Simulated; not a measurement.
Input

```yaml
crystal:
  lattice:
    - [2.8011516194, 0.0, 0.0]
    - [-1.4005758097, 2.4258684623, 0.0]
    - [0.0, 0.0, 9.9606646175]
  atoms:
    - { symbol: W, position: [1.0, 0.0, 1.0] }
    - { symbol: W, position: [0.0, 1.0, 0.5] }
    - { symbol: W, position: [0.3333333333, 0.6666666667, 0.25] }
    - { symbol: W, position: [0.6666666667, 0.3333333333, 0.75] }
hamiltonian:
  xc: r2scan
  pseudopotentials:
    kind: paw
    paw:
      W: "pseudopotentials/W.paw"
basis:
  ecutwfc: 500
  fft_grid_basis: typed
kpoints:
  mp_grid: { grid: [15, 15, 4], shift: [0, 0, 0] }
magnetization:
  spin_polarized: false
scf:
  occupations: { method: fermi_dirac, width: 0.1 }
  lower_state_search: "off"
output:
  stress: true
```

and its output:

```
Engine: dft, x86_64-unknown-linux-gnu
Pseudopotentials: kind: paw
Pseudopotential: W, paw, valence charge 14, recommended cutoff 500 eV (meta_gga) 
Functional definition: r2SCAN
  parameter k0 = 0.174
  parameter k1 = 0.065
  parameter a1 = 4.9479
  exchange = r2scan_x(k0 = k0, k1 = k1, a1 = a1)
  correlation = r2scan_c
Crystal: 4 atoms, lattice volume = 67.685 Å³
Basis set: ecut = 500 eV, 1717 PW (Γ), exchange–correlation on 96×96×300 points (64 copies of the dense FFT grid, shifted against one another)
Bands: 34, of which v1, the nominal top of the filled ones, is band 28 counted from 1 (27 counted from 0)
Symmetry: 24 space group operations
Space group: P63/mmc (ITA 194), of the structure as read, at distance tolerance 4.1e-5 Å
k-points: 81 of 900
Non-local potential: W, projectors of the file, l = 0: 3, l = 1: 2, l = 2: 2, l = 3: 1
PAW form: soft (Blöchl's): semilocal exchange-correlation on the pseudo side does not see the compensation charge
PAW frozen core: W, regenerated for the run's functional (the file was generated under x = pbe(κ = 0.804, μ = 0.2195149727645171), c = pbe(β = 0.06672455060314922))
PAW one-centre angular grid: W, 590 points (default); XC on 160 Gauss nodes
Initial density: superposition of atomic densities (neutral atoms: chi_scale 0, normalization atom), corrected by the library's trained network
Initial wavefunctions: pseudopotential atomic-orbital guess
Functional: x = r2scan, c = r2scan; τ floored in thin density (d = 2e-4 eV/Å³)
SCF iter   1: F=-41586.945804 eV  HF=-41586.908754 eV  |F-HF|=3.71e-2  |Δ(HF+E_count)|=         —  Δρ=8.78e-3  dr2=3.23e-2  dr2_τ=1.61e-1  ethr=1.77e-3  ⟨swp⟩=4.9  Hψ=11190  notcnv=0
SCF iter   2: F=-41586.955017 eV  HF=-41586.954963 eV  |F-HF|=5.44e-5  |Δ(HF+E_count)|=   4.62e-2  Δρ=5.65e-3  dr2=1.17e-2  dr2_τ=8.33e-4  ethr=5.77e-5  ⟨swp⟩=2.3  Hψ=4738  notcnv=0
SCF iter   3: F=-41586.956060 eV  HF=-41586.957367 eV  |F-HF|=1.31e-3  |Δ(HF+E_count)|=   2.40e-3  Δρ=1.24e-3  dr2=1.91e-3  dr2_τ=4.40e-4  ethr=2.08e-5  ⟨swp⟩=2.0  Hψ=4040  notcnv=0
SCF iter   4: F=-41586.957275 eV  HF=-41586.957294 eV  |F-HF|=1.93e-5  |Δ(HF+E_count)|=   7.31e-5  Δρ=3.93e-4  dr2=8.34e-5  dr2_τ=9.60e-6  ethr=3.41e-6  ⟨swp⟩=2.1  Hψ=3865  notcnv=0
SCF iter   5: F=-41586.957299 eV  HF=-41586.957299 eV  |F-HF|=2.86e-8  |Δ(HF+E_count)|=   5.01e-6  Δρ=1.01e-4  dr2=6.04e-6  dr2_τ=7.95e-7  ethr=1.49e-7  ⟨swp⟩=2.3  Hψ=3606  notcnv=0
SCF iter   6: F=-41586.957299 eV  HF=-41586.957299 eV  |F-HF|=7.15e-8  |Δ(HF+E_count)|=   5.50e-7  Δρ=1.88e-5  dr2=1.63e-7  dr2_τ=1.64e-8  ethr=1.08e-8  ⟨swp⟩=2.3  Hψ=3828  notcnv=0
SCF iter   7: F=-41586.957300 eV  HF=-41586.957300 eV  |F-HF|=1.47e-9  |Δ(HF+E_count)|=   9.04e-8  Δρ=4.14e-6  dr2=9.18e-9  dr2_τ=1.27e-9  ethr=1.79e-10  ⟨swp⟩=4.5  Hψ=8965  notcnv=0
SCF 1 converged in 7 iterations: F = -41586.957300 eV  dr2 = 9.18e-9
SCF converged after 7 iterations
Free energy (F): -41586.957300 eV
Harris-Foulkes:  -41586.957300 eV  (|F-HF|=1.47e-9)
Internal energy: -41586.836322 eV  (E = F + TS)
E sigma→0 (E₀):  -41586.896811 eV
Entropy (-TS):   -0.120977 eV (-30.244 meV/atom)
Fermi energy:    20.540090 eV
--- Per-component energies (eV) ---
  E_band       = -467.008647
  E_kinetic    = 1793.548971
  E_local      = -2598.497275  (includes V_loc(G=0)·N_el)
  E_nonlocal   = 5.321493
  E_hartree    = 922.516278
  E_xc         = -992.032592
  E_vxc        = -1033.984726  (∫ρ·V_xc dr)
  E_paw        = -34372.025579  (= ΣΔE_a)
  E_vpaw       = -531.993456  (= ΣTr[D̂ρ^β])
  E_aug_tail   = -0.000198  (compensation charges beyond the density's cutoff)
  E_vtau       = 53.564595  (kinetic-family band-sum trace: ∫τ·v_τ [+ j·A + Jᵃ·Aᵃ] dr)
  E_ewald      = -6343.315625
  E_core_change = -2.351795  (= ΣΔE_core)
  E_smearing   = -0.120977  (= −TS)
  E_closure    = 0.000000  (closes the sum)
  Σ components = -41586.957300   (vs F -41586.957300, Δ=0.00e0)
--- Stress (GPa, compression-positive) ---
      -11.236095      -0.000000       0.000000
        0.000000     -11.236095       0.000000
        0.000000       0.000000      -9.800770
  P = ⅓ Tr σ = -10.7577 GPa (-107.577 kbar)
```

Command:

```sh
dft run input.yaml --threads 1 --pin off --max-ram 3584MiB --backend cpu --events-out ev --progress --plain --runs-dir out
```

On 1 thread of Intel(R) Xeon(R) Platinum 8259CL CPU @ 2.50GHz (Skylake/Cascade Lake) (shared host) this took about 22 s of wall time and 22 s of CPU time.
